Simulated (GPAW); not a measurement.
CoS: single point with LDA+U

CoS:

```
Co S
1.0
     0.00000    3.10980    3.10980
     3.10980    0.00000    3.10980
     3.10980    3.10980    0.00000
Co S
2 2
Cartesian
  0.0000 0.0000 0.0000
  3.1098 3.1098 3.1098
  1.5549 1.5549 1.5549
  4.6647 4.6647 4.6647
```

Measurements of this composition are mostly on another form, of space group No. 194.

The cell isn't the ideal one: the cell as VASP's run set it.

```json
{
 "Program": "GPAW 26.7.0",
 "Task": "single point",
 "Functional": "LDA",
 "Potentials or basis": "the program's PAW data sets (release 1.2.1) made for this functional",
 "Cutoff": "600 eV",
 "Basis": "pw",
 "k mesh": "5 × 5 × 5",
 "Occupations": "gaussian, width 0.05 eV",
 "Spin": "collinear spin, antiferromagnetic start",
 "Starting moments": "[2.0, -2.0, 0.0, 0.0] μB",
 "Hubbard terms": "Co d U = 5 eV"
}
```

* Pressure: -9.0 GPa
* Band gap on the k mesh: 0.07 eV
* Net moment: 0.00 μB per cell
* Site moments: Co +2.46, -2.46; S -0.00 μB

Levels at points of the mesh, in eV from the valence-band top:
Spin up:
```
           k point  band 12  band 13  band 14  band 15  band 16  band 17  band 18  band 19
(0.00, 0.00, 0.00)    -3.48    -1.49    -1.49    -1.49     1.24     1.54     1.54     1.54
```
Spin down:
| k point | band 11 | band 12 | band 13 | band 14 | band 15 | band 16 | band 17 | band 18 | band 19 | band 20 |
| --- | --- | --- | --- | --- | --- | --- | --- | --- | --- | --- |
| (0.00, 0.00, 0.00) | -3.48 | -3.48 | -1.49 | -1.49 | -1.49 | 1.24 | 1.54 | 1.54 | 1.54 | 2.03 |

It took 37 s on 1 thread of Arm Neoverse V1, with other jobs on the host, peak memory 0.18 GiB.

Caveat: an odd mesh through Γ misses points on the zone boundary, where band edges often lie. The state reached can hang on the start; a lower one may exist.
